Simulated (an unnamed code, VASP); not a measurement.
**Two plane-wave programs on BeH2**

File INCAR:

```
SYSTEM = BeH2
ALGO = Normal ; EDIFF = 1E-6
EDIFFG = -0.08 ; ENCUT = 600
GGA = PE ; IBRION = 2
ISIF = 3 ; ISMEAR = 0
LASPH = .True. ; LCHARG = .False.
LREAL = .False. ; LWAVE = .False.
NELM = 80 ; NSW = 36
PREC = Accurate ; SIGMA = 0.15
```

File KPOINTS:

```
k-points
0
Gamma
  4 4 3
  0 0 0
```

Contents of POSCAR:

```
BeH2
1.0
    3.3664608500      0.0000000000      0.0000000000
   -1.6832304300      2.9154406200      0.0000000000
    0.0000000000      0.0000000000      4.8868713300
Be H
2 4
Direct
    0.0000000000      0.0000000000      0.7098052900
    0.0000000000      0.0000000000      0.2901947100
    0.5000000000      0.0000000000      0.0000000000
    0.0000000000      0.5000000000      0.0000000000
    0.5000000000      0.5000000000      0.0000000000
    0.0000000000      0.0000000000      0.0000000000
```

Input for the unnamed code:

```yaml
crystal:
  lattice:
    - [3.36646085, 0.0, 0.0]
    - [-1.68323043, 2.91544062, 0.0]
    - [0.0, 0.0, 4.88687133]
  atoms:
    - { symbol: Be, position: [0.0, 0.0, 0.70980529] }
    - { symbol: Be, position: [0.0, 0.0, 0.29019471] }
    - { symbol: H, position: [0.5, 0.0, 0.0] }
    - { symbol: H, position: [0.0, 0.5, 0.0] }
    - { symbol: H, position: [0.5, 0.5, 0.0] }
    - { symbol: H, position: [0.0, 0.0, 0.0] }
basis:
  ecutwfc: 420
kpoints:
  mp_grid: { grid: [4, 4, 3] }
hamiltonian:
  xc: pbe
scf:
  occupations: { method: gaussian, width: 0.15 }
  lower_state_search: "off"
output:
  forces: true
  stress: true
  eigenvalues: true
relax:
  adjacent_minimum: "off"
  f_tol: 0.08
  max_steps: 16
  cell: { stress_tol: 0.8 }
```

Alike in both runs: task relaxation of cell and atoms; functional PBE; k mesh 4 × 4 × 3; occupations gaussian, width 0.15 eV; no spin polarisation.

```csv
,VASP,unnamed code
version,VASP 6.6.1,unnamed code
potentials or method,"VASP PAW PBE potentials, release 64 (Be, H)","scalar-relativistic, plane waves, PAW"
plane-wave cutoff (eV),600,420
valence electrons in the cell,8,8
```

```tsv
	VASP	unnamed code	unnamed code less VASP
gap on the k mesh at the Fermi level, each at its own relaxed structure (eV)	none	none	-
relaxed volume (Å³/atom)	5.71	5.80	+0.098
relaxed cell length with the largest relative difference (Å)	2.689	2.714	+0.0254
energy change over the relaxation (meV/atom)	-256	-256	+0.7
```

A gap of «none» marks a metal or a gap that the smearing closes.

Caveats: the k mesh is coarse (spacing up to 0.54 Å⁻¹), so the values aren't converged; the volume moved by over 15 % (VASP).

How long it took:

- unnamed code: 3 s of wall time on 1 thread of an Intel Xeon 6975P-C (Granite Rapids), started by `dft run input.yaml --threads 1 --pin off --max-ram 2560MiB --backend cpu --events-out ev --progress --plain --runs-dir out`.

Each time is that of a single run on a shared host, so it is rough. The unnamed code's time covers its whole relaxation, of 9 steps. The unnamed code was a development build. These times show the scale of the cost.
